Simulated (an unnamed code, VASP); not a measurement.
**InAs in VASP and in the unnamed code**

```
In As
1.0
     4.26909    0.00000    0.00000
     0.00000    6.03740    0.00000
     0.00000    0.00000    4.25525
In As
2 2
Direct
  0.00000 0.99972 0.00000
  0.50000 0.49972 0.50000
  0.00000 0.25028 0.50000
  0.50000 0.75028 0.00000
```

Alike in both runs: functional LDA; k mesh 10 × 8 × 10; occupations gaussian, width 0.1 eV; no spin polarisation.

The unnamed code relaxed the structure, and its values are those at the end. VASP's run is a single point on that final structure, the one shown.

|  | VASP | unnamed code |
| --- | --- | --- |
| version | VASP 6.6.1 | unnamed code |
| potentials or method | VASP PAW LDA potentials, release 64 (In_d, As) | scalar-relativistic, plane waves, PAW |
| plane-wave cutoff (eV) | 520 | 420 |
| valence electrons in the cell | 36 | 56 |

|  | VASP | unnamed code | unnamed code less VASP |
| --- | --- | --- | --- |
| gap on the k mesh at the Fermi level (eV) | none | none | - |
| pressure (GPa) | 0.0 | -0.1 | -0.14 |

A gap of «none» marks a metal or a gap that the smearing closes. The two sets of potentials don't hold the same shells in valence.

How long it took:

- unnamed code: 100 s of wall time on 4 threads of an AMD EPYC (Zen 3), started by `dft run input.yaml --threads 4 --pin off --max-ram 8192MiB --backend cpu --events-out ev --progress --plain --runs-dir out`.

Each run was timed once on a shared host, so it is rough. The unnamed code's time covers its whole relaxation, of 4 steps. The unnamed code was a development build. These times show the scale of the cost.
